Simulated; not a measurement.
Input deck for the program, then the block of the output on the nuclei.

The cell is a measured structure from the Crystallography Open Database (COD), relaxed with PBE at fixed cell and then changed (volume scaled by 0.96, ions relaxed).

```yaml
crystal:
  lattice:
    - [-3.9232501678, 8.3431954475, 2.581137557]
    - [3.9232501678, -8.3431954475, 2.581137557]
    - [3.9232501678, 8.3431954475, -2.581137557]
  atoms:
    - { symbol: Ti, position: [0.1416525783, 0.1126398975, 0.2542924758] }
    - { symbol: Ti, position: [0.8583474217, 0.8873601025, 0.7457075242] }
    - { symbol: Ti, position: [0.6416525783, 0.3873601025, 0.0290126809] }
    - { symbol: Ti, position: [0.3583474217, 0.6126398975, 0.9709873191] }
    - { symbol: Ti, position: [0.4368923702, 0.2422657721, 0.6791581423] }
    - { symbol: Ti, position: [0.5631076298, 0.7577342279, 0.3208418577] }
    - { symbol: Ti, position: [0.9368923702, 0.2577342279, 0.1946265982] }
    - { symbol: Ti, position: [0.0631076298, 0.7422657721, 0.8053734018] }
    - { symbol: Ti, position: [0.0585080923, 0.75, 0.3085080923] }
    - { symbol: Ti, position: [0.4414919077, 0.75, 0.6914919077] }
    - { symbol: Ti, position: [0.9414919077, 0.25, 0.6914919077] }
    - { symbol: Ti, position: [0.5585080923, 0.25, 0.3085080923] }
    - { symbol: Ge, position: [0.2888587185, 0.2991627169, 0.5880214353] }
    - { symbol: Ge, position: [0.7111412815, 0.7008372831, 0.4119785647] }
    - { symbol: Ge, position: [0.7888587185, 0.2008372831, 0.9896960016] }
    - { symbol: Ge, position: [0.2111412815, 0.7991627169, 0.0103039984] }
    - { symbol: Ge, position: [0.0678732609, 0.4025000455, 0.4703733064] }
    - { symbol: Ge, position: [0.9321267391, 0.5974999545, 0.5296266936] }
    - { symbol: Ge, position: [0.5678732609, 0.0974999545, 0.6653732154] }
    - { symbol: Ge, position: [0.4321267391, 0.9025000455, 0.3346267846] }
    - { symbol: Ge, position: [0.75, 0.75, 0.0] }
    - { symbol: Ge, position: [0.25, 0.25, 0.0] }
kpoints:
  mp_grid: { grid: [8, 8, 8] }
scf:
  occupations: { method: fermi_dirac, width: 0.05 }
hamiltonian:
  xc: pbe
  pseudopotentials: { kind: paw }
output:
  forces: true
  stress: true
  populations: true
  efg:
    quadrupole_moments_barn: { Ti: 0.247, Ge: -0.196 }
    contact_densities: true
relax:
  f_tol: 0.02
  max_steps: 60
```

```sh
dft run input.yaml --threads 4 --pin off --max-ram 8192MiB --backend cpu --events-out ev --progress --plain --runs-dir out
```

The run relaxes the ions first, and the block belongs to the relaxed positions.

Of the output, the block on the nuclei alone is shown; the set-up, the SCF iterations, energies, forces and stress are cut. One atom of each set with nearly equal values is shown.

```
--- PAW observables at the nuclei: V_zz in 10²¹ V/m², potentials from the cell's mean, atoms counted from 1 ---
  atom   1  Ti V_zz =    +2.040309   η = 0.4867   by run symmetry: allowed   C_q = +12.1856 MHz
            electrostatic potential = -2532.693537 V   contact ρ = 56781.437528 e/Å³
  atom   5  Ti V_zz =    -2.432159   η = 0.6859   by run symmetry: allowed   C_q = -14.5259 MHz
            electrostatic potential = -2533.317255 V   contact ρ = 56782.890475 e/Å³
  atom   9  Ti V_zz =    +2.751783   η = 1.0000   by run symmetry: allowed   C_q = +16.4348 MHz
            electrostatic potential = -2533.706589 V   contact ρ = 56784.513706 e/Å³
  atom  13  Ge V_zz =   -11.525528   η = 0.6002   by run symmetry: allowed   C_q = +54.6225 MHz
            electrostatic potential = -4328.223438 V   contact ρ = 210249.031018 e/Å³
  atom  17  Ge V_zz =   -11.248802   η = 0.1226   by run symmetry: allowed   C_q = +53.3110 MHz
            electrostatic potential = -4328.219608 V   contact ρ = 210252.950071 e/Å³
  atom  21  Ge V_zz =   -10.023261   η = 0.9258   by run symmetry: allowed   C_q = +47.5028 MHz
            electrostatic potential = -4327.938399 V   contact ρ = 210248.009739 e/Å³
```

The relaxation (2 steps) took 3.4 min of wall time (13 min of CPU time) and 4.7 GiB at its peak, on 4 threads of Arm Neoverse V2 (aarch64; 8 cores open to the job, memory cap 8.0 GiB, no GPU), a shared host with a load of 0.6 a core.

The run finds no gap above 0.1 eV (a metal, or nearly one), so the gradients can move by 10 % or more with the k-mesh. At this changed cell the PBE pressure is 7 GPa.
